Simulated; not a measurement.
The cell is AlB3Sb4 as one 8-atom ordering (I-42m) on the zincblende lattice; cell and atoms were relaxed with r2SCAN. The symmetry is I-42m (No. 121, tetragonal); conventional cell a = 5.509 Å, c = 10.940 Å, 20.75 Å³ an atom. B is surrounded by 4 Sb at 2.34 Å; Sb is surrounded by 3 B at 2.29–2.34 Å and 1 Al at 2.58 Å; B is surrounded by 4 Sb at 2.29 Å; Al is surrounded by 4 Sb at 2.58 Å.

```
CELL_PARAMETERS angstrom
-2.75426 2.75426 5.47009
2.75426 -2.75426 5.47009
2.75426 2.75426 -5.47009
ATOMIC_POSITIONS crystal
B 0.75000 0.25000 0.50000
Sb 0.14024 0.59422 0.00000
B 0.50000 0.50000 0.00000
Sb 0.85976 0.85976 0.45399
B 0.25000 0.75000 0.50000
Sb 0.59422 0.14024 0.00000
Al 0.00000 0.00000 0.00000
Sb 0.40578 0.40578 0.54601
```

4 runs of the program on this cell differ in the functional (and in the settings that go with it). Levels are in eV from each run's valence top; v1 is the last filled band, c1 the first empty one.

Run A, mean stress +1.2 GPa (compression positive):
```
point     v5     v3     v1    c1    c2    c3
    Γ  -3.24  -0.14   0.00  0.32  0.88  2.27
    X  -1.98  -1.60  -1.01  0.78  1.59  1.92
    P  -2.69  -2.00  -1.11  1.60  1.60  2.33
    N  -3.26  -2.34  -1.50  2.23  2.36  2.59
    M  -2.91  -2.70  -1.65  0.70  0.82  0.95
    S  -3.46  -2.58  -1.35  0.88  2.03  2.70
```

Run B, mean stress -1.2 GPa (compression positive):
```
point     v5     v3     v1    c1    c2    c3
    Γ  -3.62  -0.14   0.00  1.46  2.07  3.73
    X  -2.17  -1.79  -1.15  2.02  2.89  3.28
    P  -2.99  -2.20  -1.26  2.92  2.92  3.64
    N  -3.62  -2.60  -1.67  3.51  3.69  3.97
    M  -3.26  -2.98  -1.86  1.83  1.95  2.10
    S  -3.84  -2.88  -1.50  2.02  3.34  4.10
```

Run C, mean stress 0.0 GPa (compression positive):
```
point     v5     v3     v1    c1    c2    c3
    Γ  -3.44  -0.14   0.00  0.44  1.08  2.61
    X  -2.09  -1.71  -1.10  0.95  1.86  2.13
    P  -2.84  -2.11  -1.20  1.80  1.80  2.54
    N  -3.43  -2.48  -1.60  2.42  2.59  2.86
    M  -3.10  -2.85  -1.77  0.89  0.95  1.09
    S  -3.62  -2.74  -1.45  1.03  2.27  2.92
```

Run D, mean stress -1.1 GPa (compression positive):
```
point     v5     v3     v1    c1    c2    c3
    Γ  -3.55  -0.14   0.00  0.83  1.43  3.08
    X  -2.14  -1.75  -1.12  1.39  2.26  2.62
    P  -2.92  -2.16  -1.23  2.27  2.27  2.99
    N  -3.55  -2.54  -1.63  2.86  3.04  3.31
    M  -3.20  -2.93  -1.81  1.20  1.32  1.47
    S  -3.76  -2.82  -1.47  1.40  2.69  3.44
```

Q: Match the runs to PBE, r2SCAN, HSE06, PBE0.

A: A is PBE, B is PBE0, C is r2SCAN, D is HSE06. In order of the gap: PBE 0.32, r2SCAN 0.44, HSE06 0.83, PBE0 1.46 eV. The stress vanishes for r2SCAN, which relaxed the cell.

All values are calculated for a non-magnetic cell, which may be hypothetical.

No spin-orbit coupling is included; it can move band edges with weight on the heavy atoms by tenths of an eV.

The program warns that its thresholds are loose for a hybrid's stress.

The meshes of the hybrids are coarse, so their gaps aren't converged to the digits shown.

Wall time of the runs with 8 atoms in the input: PBE band structure, 14 s; r2SCAN single point, 14 s; PBE relaxation, 34 s; r2SCAN relaxation, 57 s; HSE06 single point, 2.7 min; PBE0 single point, 2.7 min. They ran on 4 threads of Arm Neoverse V1. Launch command: `dft run input.yaml --threads 4 --pin off --max-ram 6451MiB --backend cpu --events-out ev --progress --plain --runs-dir out`. Each time covers all that its run computed. The hosts were shared, and the program was a development build.
